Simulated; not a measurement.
Computed with an electronic-structure code, DFT PBE, scalar-relativistic, plane waves, PAW. All cells share a 420 eV cutoff and Γ-centred k meshes spaced at most about 0.3 Å⁻¹ (about 0.25 or finer for metals, 2π included). No spin polarisation.

Each guess is relaxed in cell and atoms at zero pressure, on a coarse mesh first where it starts far from rest and then on a converged one. The steps can't lower the symmetry of the start, but it can rise. Energies are static (0 K, no zero-point motion).

Two unrelaxed guesses for TaAl3O:

A.

```
Ta Al O
1.0
     4.76124    0.00000    0.00000
    -2.38062    4.12336    0.00000
     0.00000    0.00000    4.38850
Ta Al O
1 3 1
Direct
  0.33333 0.66667 0.50000
  0.84037 0.15963 0.50000
  0.84037 0.68075 0.50000
  0.31925 0.15963 0.50000
  0.00000 0.00000 0.50000
```

B.

```
Ta Al O
1.0
     4.46916    0.00000    0.00000
     0.00000    4.46916    0.00000
     0.00000    0.00000    3.50353
Ta Al O
1 3 1
Direct
  0.50000 0.50000 0.26403
  0.00000 0.00000 0.21249
  0.50000 0.00000 0.56398
  0.00000 0.50000 0.56398
  0.00000 0.00000 0.60122
```

Question: Which guess leads to the lower structure, and by how much?

Answer: B ends lower, by 0.31 eV/atom. A: P-6m2 at 17.2 Å³/atom → P-6m2 at 16.7 Å³/atom; B: P4mm at 14.0 Å³/atom → Pm-3m (antiperovskite type) at 13.8 Å³/atom. Counting Al or Ta atoms around O (for each partner element, those within 1.25 times its shortest distance or 1.15 times the sum of covalent radii, where it is the nearest in units of that sum or under 1.3), the end of A has O 3 and the end of B has O 6. End of A. Conventional cell: a = 5.801 Å, c = 2.863 Å. Around Ta lie 2 Ta at 2.86 Å, 6 Al at 2.90 Å and 3 O at 3.35 Å; around Al lie 1 O at 1.78 Å, 4 Al at 2.72–2.86 Å, 2 Ta at 2.90 Å and 2 Al at 3.08 Å; O is surrounded by 3 Al at 1.78 Å, 2 O at 2.86 Å and 3 Ta at 3.35 Å. End of B. Conventional cell: a = 4.099 Å. Ta has 12 Al at 2.90 Å; around Al lie 2 O at 2.05 Å, 4 Ta at 2.90 Å and 8 Al at 2.90 Å; around O lie 6 Al at 2.05 Å.

Cells without such a test can be saddle points. Shaken at random and relaxed again, the end of B came back. These runs have no spin–orbit coupling, which can matter for Ta.
